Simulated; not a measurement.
# Hf2Au, a known structure type with other elements, at an estimated volume

```
CELL_PARAMETERS angstrom
0.00000 0.00000 5.17738
3.17341 -3.17341 2.58869
3.17341 3.17341 -2.58869
ATOMIC_POSITIONS crystal
Au 0.25000 0.00000 0.00000
Au 0.75000 0.00000 0.00000
Hf 0.66080 0.50000 0.82160
Hf 0.16080 0.17840 0.50000
Hf 0.33920 0.50000 0.17840
Hf 0.83920 0.82160 0.50000
```

Single point with PBE, no spin polarisation. Cutoff 420 eV, PAW datasets, 8×8×8 Γ-centred k mesh, gaussian filling (width 0.1766 eV).

Task: How is the charge shared?

Result: Bader charges in e: Hf +0.85, Au -1.69. In the mean Hf gives up most and Au takes most.

Task: What happens at the Fermi level?

Result: It is a metal, with about 5.6 states/eV a cell as the mean within 0.25 eV of the Fermi level, mostly Hf d (78 %).

Task: What is the formation energy?

Result: 0.09 eV an atom against the elements' usual phases (free molecules for gases, crystals otherwise, with no correction for O₂ or N₂), so at this geometry it isn't bound against them. Relaxing would lower it.

Task: What do density and ELF say about some of the short contacts?

Result: Au–Au at 2.59 Å: least valence density 0.54 e/Å³ and ELF 0.30 there. Au–Hf at 2.71 Å: least valence density 0.38 e/Å³ and ELF 0.23 there. Hf–Hf at 2.89 Å: least valence density 0.23 e/Å³ and ELF 0.15 there. These are pseudo-fields; inside the PAW spheres they differ from the all-electron ones.

Origin: a known structure type with other elements, at an estimated volume, so it need not be a known compound. Caveats: atoms or cell far from equilibrium; wide smearing.

Time and hardware: the run behind this (6 atoms in its input) took 86 s (wall time) on one thread (processor not recorded). The program was a development build.
